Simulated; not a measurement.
## Two states of CuO

```yaml
crystal:
  lattice:
    - [4.24173, 2.12087, 2.12087]
    - [2.12087, 4.24173, 2.12087]
    - [2.12087, 2.12087, 4.24173]
  atoms:
    - { symbol: Cu, position: [0.00000, 0.00000, 0.00000] }
    - { symbol: Cu, position: [0.50000, 0.50000, 0.50000] }
    - { symbol: O, position: [0.25000, 0.25000, 0.25000] }
    - { symbol: O, position: [0.75000, 0.75000, 0.75000] }
```

The numbers come from plane-wave PAW DFT: PBEsol, with U_eff = 6.34 eV on Cu d (all-electron-ortho-atomic projectors), 420 eV, 7×7×7 Γ-centred k points, fermi-dirac occupations (width 0.1 eV). Nothing was relaxed.

State A: Cu1 down, Cu2 down (collinear spin). State B: no moments (collinear spin).

**Question.** Which state is lower, and how do they differ?

**Answer.** State A is lower by 9.7 meV an atom at zero smearing; in free energy at this smearing B lies +6.1 meV an atom from A. So small a gap isn't resolved on this mesh where a state is a metal.

```json
{"state": "A", "free energy (meV/atom)": "0.0", "largest moment in a small sphere (μB)": "0.32", "net moment (μB/cell)": "1.22", "gap on mesh (eV)": "metal", "pressure (GPa)": "-4.3", "largest force (eV/Å)": "0.00"}
{"state": "B", "free energy (meV/atom)": "6.1", "largest moment in a small sphere (μB)": "0.00", "net moment (μB/cell)": "0.00", "gap on mesh (eV)": "metal", "pressure (GPa)": "-4.8", "largest force (eV/Å)": "0.00"}
```

Origin: a known structure type with other elements, at an estimated volume, so it need not be a known compound. Caveats: the k mesh is coarse if the cell is a metal.

Timing: of two timed runs behind this (inputs of 4 atoms), the shorter took 37 s of wall time and the longer 94 s, on one thread (processor not recorded). The program was a development build.
